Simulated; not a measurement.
A single layer of EuBrCl after relaxation:

```yaml
crystal:
  lattice:
    - [4.41724, 0.00000, 0.00000]
    - [-2.20862, 3.82545, 0.00000]
    - [0.00000, 0.00000, 32.00000]
  periodic: [true, true, false]
  atoms:
    - { symbol: Eu, position: [0.00000, 0.00000, 0.50270] }
    - { symbol: Cl, position: [0.33333, 0.66667, 0.54613] }
    - { symbol: Br, position: [0.66667, 0.33333, 0.45117] }
```

Method: DFT PBE+U+D3(BJ), scalar-relativistic, plane waves, PAW. Cutoff 420 eV; k points 6×6×1 on the computed 3-atom cell (Γ-centred); Gaussian smearing, width 0.02 eV; U_eff Eu 6.00 eV on the f shells (Löwdin-orthogonalised atomic orbitals); collinear spin with starting moments 7.6 0.0 0.0 μB. The sheet is isolated along c (Coulomb cut-off).

```
Band gap on the sampled k points                  : 3.73 eV
Least direct gap                                  : 3.86 eV
Ionisation potential from the Kohn-Sham band edge : 6.18 eV (top face), 6.53 eV (bottom face)
Electron affinity from the Kohn-Sham band edge    : 2.45 eV (top face), 2.80 eV (bottom face)
Moment                                            : 7.00 μB per cell
Bader charges (e)                                 : Eu1 1.52, Cl2 -0.78, Br3 -0.73
```

The state reached may not be the lowest one. Spin-orbit coupling is left out, which matters for the bands of heavy elements. The sheet is a generated trial structure of the 1T type, which may not exist.

Run time: the PBE+U+D3(BJ) single point behind this (3 atoms in its input) needed 39 s of wall time on 4 threads of Arm Neoverse V2, with a peak memory of 1.4 GiB. Launch command: `dft run input.yaml --threads 4 --pin off --max-ram 10240MiB --backend cpu --events-out ev --progress --plain --runs-dir out`. The host was shared, so the time is rough. The program was a development build.
